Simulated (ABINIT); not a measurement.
EuS:

```
Eu S
1.0
     1.54365    0.89123    4.92522
    -1.54365    0.89123    4.92522
     0.00000   -1.78246    4.92522
Eu S
1 1
Direct
  0.50000 0.50000 0.50000
  0.00000 0.00000 0.00000
```

Measurements of this composition are mostly on another form, of space group No. 225.

Base run:

| Quantity | Value |
| --- | --- |
| Program | ABINIT 10.8.3 (patched build) |
| Functional | LDA |
| Potentials or basis | JTH PAW LDA v2.0 |
| Cutoff | 680 eV |
| k mesh | 7 × 7 × 7 |
| Occupations | gaussian, width 0.05 eV |
| Spin | collinear spin, ferromagnetic start |
| Starting moments | [7.0, 0.0] μB |
| Hubbard terms | Eu f U = 4 eV |

Its results: band gap on the k mesh none (metal or under the smearing width); pressure 0.2 GPa; net moment 5.77 μB per cell; site moments Eu +5.62; S -0.04 μB.

Problem. The run is repeated on the same cell with these changes: hubbard terms from Eu f U = 4 eV to Eu f U = 1 eV; double counting (usepawu) from 2 to 1. What comes out?

Solution. Band gap on the k mesh none (metal or under the smearing width); pressure 1.4 GPa; net moment 7.03 μB per cell; site moments Eu +6.82; S -0.12 μB.

Caveats: spin-orbit coupling is left out, which moves the levels of the heavy elements; a cell with one magnetic atom can't hold antiferromagnetic order, which such compounds often take.

Timing: of two timed runs behind this (LDA+U single point; inputs of 2 atoms), the shorter took 9 min of wall time and the longer 10 min, on one thread of Arm Neoverse V1. Launch command: `abinit run.abi > log 2>&1`. The hosts were shared with other jobs, which can slow a run.
